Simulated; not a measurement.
BeTe built on the wurtzite prototype, relaxed with r2SCAN: it is hexagonal, P6_3mc (No. 186); conventional cell a = 3.987 Å, c = 6.581 Å, 22.65 Å³ an atom. Around Be lie 4 Te at 2.45–2.46 Å; around Te lie 4 Be at 2.45–2.46 Å. One-shot G0W0@r2SCAN on a 6×6×2 mesh (contour deformation, no spin-orbit coupling), from an r2SCAN gap of 2.575 eV over the mesh points (the G0W0 gap is indirect on the mesh); the number N of bands summed and the screening cutoff rise together. The calculation is spin-unpolarised, and the structure need not be a phase that has been made.

```
  N  cutoff (eV)  1000/N  G0W0 gap (eV)
223          100   4.484          3.208
514          180   1.946          3.318
```

Question: Lay a straight line in 1000/N through these rows.

Answer: The slope is -0.0433 eV per unit of 1000/N and the intercept 3.402 eV.

Question: Predict the gap at N = 981 (260 eV).

Answer: 3.402 + (-0.0433) × 1.019 = 3.358 eV; the run gives 3.359 eV, +0.001 eV from the line.

Question: With that run's result added, what limit do the last two rows suggest?

Answer: Their slope is (3.359 − 3.318)/(1.019 − 1.946) = -0.0442, which meets 1/N = 0 at 3.40 eV, against 3.402 eV from the first line. The two lines nearly agree; the k mesh isn't extrapolated.

Spin-orbit coupling is left out, which matters wherever the heavy atoms make up the band edges.

Run times: 3 timed runs behind this (inputs of 4 atoms) took 6.7 to 34 s of wall time each, on one NVIDIA H100 GPU, with 2 threads of AMD EPYC 7R13 (Zen 3). The hosts were shared, so the times are rough. The program was a development build.
